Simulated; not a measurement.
Level of theory: DFT PBE, scalar-relativistic, plane waves, PAW, and for the lanthanide a 4f-in-core norm-conserving potential. Settings: cutoff 770 eV, Γ-centred meshes spaced at most about 0.3 Å⁻¹, and about 0.25 Å⁻¹ or finer for metals (2π included), Gaussian smearing. No spin polarisation.

Each guess is relaxed in cell and atoms at zero pressure, on a coarse mesh first where it starts far from rest and then on a converged one. The steps can't lower the symmetry of the start, but it can rise. Energies are static (0 K, no zero-point motion).

Two unrelaxed guesses for ErC4:

Guess 1.

```
Er C
1.0
    -1.96468    1.96468    4.73418
     1.96468   -1.96468    4.73418
     1.96468    1.96468   -4.73418
Er C
1 4
Direct
  0.00000 0.00000 0.00000
  0.61705 0.61705 0.00000
  0.75000 0.25000 0.50000
  0.25000 0.75000 0.50000
  0.38295 0.38295 0.00000
```

Guess 2.

```
Er C
1.0
    -2.13217    2.13217    3.90631
     2.13217   -2.13217    3.90631
     2.13217    2.13217   -3.90631
Er C
1 4
Direct
  0.00000 0.00000 0.00000
  0.74815 0.74815 0.00000
  0.50000 0.00000 0.50000
  0.00000 0.50000 0.50000
  0.25185 0.25185 0.00000
```

**Question.** Do they relax into the same structure? If not, which is lower?

**Answer.** No. Guess 1 ends lower, by 0.93 eV/atom. Guess 1: I4/mmm at 14.6 Å³/atom → I4/mmm at 8.8 Å³/atom; Guess 2: I4/mmm at 14.2 Å³/atom → I4/mmm at 13.9 Å³/atom. Counting C atoms around Er (those within 1.25 times the shortest such distance or 1.15 times the sum of covalent radii, 1.27 where that leaves under three), the end of guess 1 has Er 18 and the end of guess 2 has Er 6. The end of guess 1 holds C–C nets (shortest 1.71 Å); the end of guess 2 holds C–C pairs (shortest 1.29 Å). End of guess 1. Conventional cell: a = 3.321 Å, c = 8.021 Å. Er is surrounded by 2 C at 2.43 Å, 8 C at 2.60 Å and 8 C at 2.83 Å; around C on a site of symmetry 4mm lie 4 C at 1.71 Å, 1 Er at 2.43 Å, 4 C at 2.49 Å and 4 Er at 2.83 Å; C on a site of symmetry -4m2 is surrounded by 4 C at 1.71 Å, 4 C at 2.35 Å and 4 Er at 2.60 Å. End of guess 2. Conventional cell: a = 4.764 Å, c = 6.110 Å. Er is surrounded by 6 C at 2.38–2.41 Å; around C on a site of symmetry 4mm lie 1 C at 1.29 Å, 1 Er at 2.41 Å and 4 C at 2.47 Å; C on a site of symmetry mmm is surrounded by 2 Er at 2.38 Å and 4 C at 2.47 Å.

Ends held by symmetry can be saddle points. Neither end is the lowest form computed: that has space group P4/mmm (No. 123) and lies 0.76 eV/atom below the better end. Even the lowest of the cells shown lies +1.32 eV/atom against the elements. In I4/mmm at 8.8 Å³/atom, I4/mmm at 13.9 Å³/atom an odd number of valence electrons (the lanthanide is held trivalent, its 4f shell in the core) allows no gap without spin; another valence of the lanthanide, a larger cell or a magnetic state could open one. Some structure types and database cells were kept out of the candidates from the start, so a known form may be missing.

The lanthanide is trivalent by construction, without f bands, f moments or other valences. The reference runs of the other elements, and any phases without the lanthanide, used 420 eV, which shifts energies against them by under 10 meV/atom. The lanthanide's reference is the lowest of its hcp, dhcp and fcc cells.
